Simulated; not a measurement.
# A series in volume per atom on SbRh

Periodic Kohn-Sham DFT of a crystal at fixed atoms; pressure and stress are positive in compression; the energy is the free energy less that of spherical unpolarised free atoms; site moments are those in the method's own spheres, positive along +z. The results are calculated, by an electronic-structure code.

Cell of the first row (space group F-43m, No. 216):
```
SbRh
1.0
      0.0000     2.8924     2.8924
      2.8924     0.0000     2.8924
      2.8924     2.8924     0.0000
Rh Sb
1 1
Direct
  0.00000 0.00000 0.00000
  0.25000 0.25000 0.25000
```

Settings of every row: method frozen-core PAW; functional PBE; relativity scalar; k mesh 11x11x11; filling fermi-dirac; smearing width 0.08 eV; wave cutoff 420 eV; paw set soft_2.

Atom start moment: 0 on all atoms.

Limits: no spin-orbit coupling on heavy atoms; the cell comes from a prototype or a list of computed structures and needn't be the stable phase.

| row | volume per atom (Å³) | pressure (GPa) |
| --- | --- | --- |
| 1 | 24.199 | 6.35 |
| 2 | 25.215 | ? |
| 3 | 25.73 | 0.005 |
| 4 | 26.244 | -1.672 |
| 5 | 27.274 | -4.48 |

Question: what pressure should row 2 give?

Worked fit of pressure. Take u = (V_r/V)^(2/3) − 1 with V_r = 25.987 Å³ an atom, which is twice the finite (Eulerian) strain; such expansions in the strain, on which the Birch-Murnaghan equation of state is built, carry the rest volume and the bulk modulus. The shown rows have u = 0.04867, 0.00665, -0.00654, -0.03171. Least squares give pressure = −0.8591 + 127.557 × u + 422.4 × u² GPa; a straight line predicts inner rows, each left out in turn, worse (root mean square 0.43 against 0.0064 GPa). The rows lie off it by 0.000, -0.003, 0.003, -0.001. The pressure vanishes at u = 0.0066, or V = 25.73 Å³ an atom, and there the bulk modulus at fixed shape and fractions is B = −V dP/dV = (2/3)(1 + u) dP/du = 89.3 GPa. The withheld row has u = 0.02031, so the fit gives −0.8591 + 127.557 × (0.02031) + 422.4 × (0.02031)² = 1.906 GPa.

The calculation gave 1.894 GPa. The fit lies 0.012 GPa (0.11 % of the column's range) above it; its largest miss of a shown row is 0.003 GPa.

Run times: 5 timed runs behind this (inputs of 2 atoms) took 2.5 to 15 s of wall time each (median 2.5 s), on one thread (processor not recorded). Launch command: `dft run input.yaml --threads 1 --pin off --max-ram 2048MiB --backend cpu --events-out ev --progress --plain --runs-dir out`. The program was a development build.
